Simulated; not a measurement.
input.yaml:

```yaml
crystal:
  lattice:
    - [4.036533955, 0.0, 0.0]
    - [0.0, 4.036533955, 0.0]
    - [0.0, 0.0, 9.125599634]
  atoms:
    - { symbol: Th, position: [0.5, 0.0, 0.1446681174] }
    - { symbol: Th, position: [0.0, 0.5, 0.8553318826] }
    - { symbol: O, position: [0.0, 0.0, 0.0] }
    - { symbol: O, position: [0.5, 0.5, 0.0] }
    - { symbol: Te, position: [0.5, 0.0, 0.6751551325] }
    - { symbol: Te, position: [0.0, 0.5, 0.3248448675] }
basis:
  ecutwfc: 420
  ecutrho_ratio: 4
kpoints:
  mp_grid: { grid: [8, 8, 4] }
  band_path:
    path:
      - [[0.0, 0.0, 0.0], [0.0, 0.5, 0.0], [0.5, 0.5, 0.0], [0.0, 0.0, 0.0], [0.0, 0.0, 0.5], [0.0, 0.5, 0.5], [0.5, 0.5, 0.5], [0.0, 0.0, 0.5]]
      - [[0.0, 0.5, 0.0], [0.0, 0.5, 0.5]]
      - [[0.5, 0.5, 0.0], [0.5, 0.5, 0.5]]
    npoints: 14
hamiltonian:
  xc: pbe
scf:
  occupations: { method: gaussian, width: 0.05 }
  n_extra_bands: 22
output:
  forces: true
  stress: true
  eigenvalues: true
  populations: true
  hubbard: { sites: [{ species: Th, l: f }] }
  dos: { projected: true, de: 0.02, nscf_kmesh: { grid: [12, 12, 6] } }
  bader: true
  write_density: true
  write_potential: true
  elf: true
  volumetric_format: npy
```

Launched as:
```sh
dft run input.yaml --threads 4 --pin off --max-ram 8192MiB --backend cpu --events-out ev --progress --plain --runs-dir out
```

The Crystallography Open Database holds a cell of this formula and space group, from which this one stands far in volume, proportions or bonds. The database's entry of this formula in the relaxed cell's space group, P4/nmm, has axes of 4.117 × 4.117 × 7.529 Å and 21.27 Å³/atom (2012), the relaxed one 4.037 × 4.037 × 9.126 Å and 24.78.

Problem. What will the run give?

Solution. Pressure 0.0 GPa, gap on the mesh 0.74 eV, largest force component 0.007 eV/Å (PBE, scalar-relativistic).

Problem. About how long does the run take on 4 threads of Arm Neoverse V2, with other jobs on the host, and how much memory does it need?

Solution. About 28 s, with a peak of 0.91 GiB.

What the program printed, in part:

```
scf.n_extra_bands = 22 over 34 filled bands (N_el = 68.0): the run solves 56 bands
Pseudopotentials: kind: paw
Pseudopotential: Th, paw, valence charge 12, recommended cutoff 420 eV (normal), Th.paw
Pseudopotential: O, paw, valence charge 6, recommended cutoff 420 eV (normal), O.paw
Pseudopotential: Te, paw, valence charge 16, recommended cutoff 420 eV (normal), Te.paw
Crystal: 6 atoms, lattice volume = 148.689 Å³
Basis set: ecut = 420 eV, 2911 PW (Γ), exchange–correlation on 54×54×128 points (8 copies of the dense FFT grid, shifted against one another)
Bands: 56, of which v1, the nominal top of the filled ones, is band 34 counted from 1 (33 counted from 0)
Symmetry: 16 space group operations
Space group: P4/nmm (ITA 129), of the structure as read, at distance tolerance 5.3e-5 Å
k-points: 45 of 256
Initial density: superposition of atomic densities (neutral atoms: chi_scale 0, normalization atom), corrected by the library's trained network
Initial wavefunctions: pseudopotential atomic-orbital guess
Functional: x = pbe(κ = 0.804, μ = 0.21951), c = pbe(β = 0.06672)
```

```
SCF iter   1: F=—  HF=-41572.847091 eV  |F-HF|=—  |Δ(HF+E_count)|=         —  Δρ=4.47e-3  dr2=2.28e-2
SCF iter   2: F=—  HF=-41572.850211 eV  |F-HF|=—  |Δ(HF+E_count)|=   3.12e-3  Δρ=2.59e-3  dr2=4.94e-3
SCF iter   3: F=—  HF=-41572.852292 eV  |F-HF|=—  |Δ(HF+E_count)|=   2.08e-3  Δρ=1.23e-3  dr2=1.42e-3
SCF iter   4: F=—  HF=-41572.852994 eV  |F-HF|=—  |Δ(HF+E_count)|=   7.03e-4  Δρ=3.60e-4  dr2=1.95e-4
SCF iter   5: F=—  HF=-41572.852965 eV  |F-HF|=—  |Δ(HF+E_count)|=   2.96e-5  Δρ=9.35e-5  dr2=1.30e-5
SCF iter   6: F=—  HF=-41572.852920 eV  |F-HF|=—  |Δ(HF+E_count)|=   4.46e-5  Δρ=2.85e-5  dr2=1.26e-6
SCF iter   7: F=—  HF=-41572.852921 eV  |F-HF|=—  |Δ(HF+E_count)|=   5.28e-7  Δρ=8.76e-6  dr2=1.30e-7
SCF iter   8: F=-41572.852921 eV  HF=-41572.852921 eV  |F-HF|=2.36e-9  |Δ(HF+E_count)|=   1.13e-7  Δρ=1.65e-6  dr2=5.60e-9
```

```
SCF 1 converged in 8 iterations: F = -41572.852921 eV  dr2 = 5.60e-9
NSCF: frozen V_eff on 129 k-points
NSCF: frozen V_eff on 112 k-points
SCF converged after 8 iterations
Free energy (F): -41572.852921 eV
E sigma→0 (E₀):  -41572.852921 eV
Fermi energy:    11.327401 eV
--- Forces (eV/Å), atoms counted from 1 ---
  atom   1  Th     0.00000000     0.00000000     0.00733711
  atom   2  Th     0.00000000     0.00000000    -0.00733711
  atom   3  O      0.00000000     0.00000000     0.00000000
  atom   4  O      0.00000000     0.00000000     0.00000000
  atom   5  Te     0.00000000     0.00000000     0.00322713
  atom   6  Te     0.00000000     0.00000000    -0.00322713
--- Stress (GPa, compression-positive) ---
       -0.019645       0.000000       0.000000
        0.000000      -0.019645       0.000000
        0.000000       0.000000       0.004215
  P = ⅓ Tr σ = -0.0117 GPa (-0.117 kbar)
--- Löwdin populations: 6 sites ---
  site symbol       q [e]
     0     Th     11.2594
     1     Th     11.2594
     2      O      6.4808
     3      O      6.4808
     4     Te     16.1836
     5     Te     16.1836
--- Bader charges: 6 sites ---
  site symbol  charge [e]  shift [e]
     0     Th      2.3347     0.0003
     1     Th      2.3347     0.0003
     2      O     -1.3364     0.0003
     3      O     -1.3365     0.0003
     4     Te     -0.9983     0.0000
     5     Te     -0.9983     0.0000
  estimated error of the sums over rays = 5.3e-4 e
--- Occupation matrices: 2 shells (Löwdin-built; ε = 2.00e-2, provisional) ---
  Th0 f_5F -      Tr n = 0.3540  λ = 0.032 0.032 0.044 0.044 0.056 0.071 0.074
  Th1 f_5F -      Tr n = 0.3540  λ = 0.032 0.032 0.044 0.044 0.056 0.071 0.074
```

Total energies depend on the potentials used, so only differences within one code and one set of settings carry meaning.

Kohn–Sham gaps of semilocal functionals lie under measured ones, often by a third or more. Scalar-relativistic only: spin–orbit splittings of the heavy atoms' levels are missing. The structure is layered, and this functional has no dispersion term, so the layers' spacing is poorly fixed, often too long, and so is what hangs on it.
